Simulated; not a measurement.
Theory: DFT PBE, scalar-relativistic, plane waves, PAW, and for the lanthanide a 4f-in-core norm-conserving potential. Each cell gets a short relaxation within its symmetry: 660 eV, a coarse mesh through Γ, smearing of 0.2 eV, at most 16 steps to 0.08 eV/Å and 0.8 GPa. No spin polarisation. Energies are free energies per atom, good to about 0.1 eV/atom between metallic cells, end volumes are rough, and groups of ends are read at 0.1 Å.

Two trial cells of Pr4Sb, not yet relaxed:

A.

```
CELL_PARAMETERS angstrom
6.90310 0.00000 0.00000
0.00000 6.90310 0.00000
0.00000 0.00000 3.79650
ATOMIC_POSITIONS crystal
Pr 0.80043 0.80043 0.50000
Pr 0.19957 0.19957 0.50000
Pr 0.19957 0.80043 0.50000
Pr 0.80043 0.19957 0.50000
Sb 0.50000 0.50000 0.50000
```

B.

```
CELL_PARAMETERS angstrom
5.54648 0.00000 0.00000
0.00000 5.54648 0.00000
0.00000 0.00000 5.54648
ATOMIC_POSITIONS crystal
Pr 0.50000 0.00000 0.00000
Pr 0.00000 0.50000 0.00000
Pr 0.00000 0.00000 0.50000
Pr 0.50000 0.50000 0.50000
Sb 0.00000 0.00000 0.00000
```

Question: Does the order of the two change on relaxation?

Answer: As given, B is lower by 0.41 eV/atom. Relaxed, B is lower by 0.25 eV/atom, so the order holds. A goes from P4/mmm at 36.2 Å³/atom to P4/mmm at 39.8 Å³/atom and gains 0.47 eV/atom. B goes from Pm-3m at 34.1 Å³/atom to Pm-3m at 42.8 Å³/atom and gains 0.31 eV/atom. The closest pair in A goes from Pr–Pr at 2.76 Å to Pr–Sb at 3.02 Å. The closest pair in B goes from Pr–Sb at 2.77 Å to Pr–Sb at 2.99 Å. At the end: counting Pr atoms around Sb (those within 1.25 times the shortest such distance or 1.15 times the sum of covalent radii, 1.27 where that leaves under three), A has Sb 4 and B has Sb 6.

Spin–orbit coupling, which can matter for Sb, is left out.

The lanthanide is trivalent by construction, without f bands, f moments or other valences.

Timing: of two of the runs behind this (PBE cell relaxation; inputs of 5 atoms), the shorter needed 14 s of wall time and the longer 45 s, on one thread of Arm Neoverse V2. Launch command: `dft run input.yaml --threads 1 --pin off --max-ram 2816MiB --backend cpu --events-out ev --progress --plain --runs-dir out`. The hosts were shared with other jobs. The program was a development build.
